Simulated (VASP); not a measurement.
# Sr: training a machine-learned force field on the fly

Sr, Fm-3m (no. 225), 32 atoms in the cell. PBE, on-the-fly training of a machine-learned force field; PAW potentials Sr_sv (PBE set).

Ensemble: NpT.

## Input

INCAR.step1:
```
SYSTEM = Sr
ALGO = Fast
EDIFF = 1E-5
ENCUT = 300
GGA = PE
IBRION = 0
ISIF = 3
ISMEAR = -1
ISYM = 0
LANGEVIN_GAMMA = 10
LANGEVIN_GAMMA_L = 10
LASPH = .True.
LCHARG = .False.
LREAL = Auto
LWAVE = .False.
MDALGO = 3
ML_LMLFF = .True.
ML_MODE = train
NCORE = 4
NELM = 60
NSW = 3000
PMASS = 100
POTIM = 3.0
PREC = Normal
RANDOM_SEED = 937296 0 0
SIGMA = 0.081
TEBEG = 283
TEEND = 1228
```

INCAR.step2, as INCAR.step1 but for:
```
- NSW = 3000
- TEBEG = 283
- TEEND = 1228
+ NSW = 1500
+ TEBEG = 1995
+ TEEND = 1995
```

INCAR.step3, as INCAR.step2 but for:
```
- NSW = 1500
- TEEND = 1995
+ NSW = 3000
+ TEEND = 997
```

INCAR.step4:
```
SYSTEM = Sr
ALGO = Fast
EDIFF = 1E-5
ENCUT = 300
GGA = PE
ISMEAR = -1
ISYM = 0
LASPH = .True.
LCHARG = .False.
LREAL = Auto
LWAVE = .False.
ML_LMLFF = .True.
ML_MODE = refit
NCORE = 4
NELM = 60
PREC = Normal
SIGMA = 0.081
```

KPOINTS:
```
k-points
0
Gamma
  1 1 1
```

ICONST:
```
LA 1 2 0
LA 1 3 0
LA 2 3 0
LR 1 0
LR 2 0
LR 3 0
S 1 0 0 0 0 0 0
S 0 1 0 0 0 0 0
S 0 0 1 0 0 0 0
S 0 0 0 1 -1 0 0
S 0 0 0 1 0 -1 0
```

POSCAR.step1:
```
Sr
1.0
   12.1694000000      0.0000000000      0.0000000000
    0.0000000000     12.1694000000      0.0000000000
    0.0000000000      0.0000000000     12.1694000000
Sr
32
Direct
    0.0000000000      0.0000000000      0.0000000000
    0.0000000000      0.0000000000      0.5000000000
    0.0000000000      0.5000000000      0.0000000000
    0.0000000000      0.5000000000      0.5000000000
    0.5000000000      0.0000000000      0.0000000000
    0.5000000000      0.0000000000      0.5000000000
    0.5000000000      0.5000000000      0.0000000000
    0.5000000000      0.5000000000      0.5000000000
    0.0000000000      0.2500000000      0.2500000000
    0.0000000000      0.2500000000      0.7500000000
    0.0000000000      0.7500000000      0.2500000000
    0.0000000000      0.7500000000      0.7500000000
    0.5000000000      0.2500000000      0.2500000000
    0.5000000000      0.2500000000      0.7500000000
    0.5000000000      0.7500000000      0.2500000000
    0.5000000000      0.7500000000      0.7500000000
    0.2500000000      0.0000000000      0.2500000000
    0.2500000000      0.0000000000      0.7500000000
    0.2500000000      0.5000000000      0.2500000000
    0.2500000000      0.5000000000      0.7500000000
    0.7500000000      0.0000000000      0.2500000000
    0.7500000000      0.0000000000      0.7500000000
    0.7500000000      0.5000000000      0.2500000000
    0.7500000000      0.5000000000      0.7500000000
    0.2500000000      0.2500000000      0.0000000000
    0.2500000000      0.2500000000      0.5000000000
    0.2500000000      0.7500000000      0.0000000000
    0.2500000000      0.7500000000      0.5000000000
    0.7500000000      0.2500000000      0.0000000000
    0.7500000000      0.2500000000      0.5000000000
    0.7500000000      0.7500000000      0.0000000000
    0.7500000000      0.7500000000      0.5000000000
```

Commands (each step's output is kept before the next begins):
```
cat potpaw_PBE.64/Sr_sv/POTCAR > POTCAR
cp INCAR.step1 INCAR
cp POSCAR.step1 POSCAR
mpirun -np 8 vasp_gam > vasp.out
cp ML_ABN ../ML_AB1
cp ML_ABN ML_AB
cp INCAR.step2 INCAR
mpirun -np 8 vasp_gam > vasp.out
cp ML_ABN ../ML_AB1
cp CONTCAR POSCAR
cp ML_ABN ML_AB
cp INCAR.step3 INCAR
mpirun -np 8 vasp_gam > vasp.out
cp ML_ABN ../ML_AB1
cp ML_FFN ../ML_FFB
cp ML_ABN ML_AB
cp INCAR.step4 INCAR
mpirun -np 8 vasp_gam > vasp.out
cp ML_FFN ../ML_FF
```

## Result

- Force error on the training data (eV/Å): 0.0363
- Energy error on the training data (eV/atom): 0.00376
- Steps with first-principles forces: 225
- Steps in all: 2502

Stages of the training:

| From (K) | To (K) | Steps | With first-principles forces | Force error (eV/Å) |
|---|---|---|---|---|
| 283 | 1228 | 1284 | 90 | 0.0167 |
| 1995 | 1995 | 690 | 80 | 0.0303 |
| 1995 | 997 | 528 | 55 | 0.0381 |

ICONST holds the cell's shape from the second stage on; the first runs without it.

Its time limit ended the stage from 283 to 1228 K at step 1284 of 3000, near 687 K.

Its time limit ended the stage from 1995 to 1995 K at step 690 of 1500, near 1995 K.

Its time limit ended the stage from 1995 to 997 K at step 528 of 3000, near 1819 K.

The force field was trained in 2502 steps, 225 of them with a first-principles calculation.

VASP 6.6.1 took 13519 s on 8 cores (AMD EPYC 7R43 (Zen 3)), a shared host.
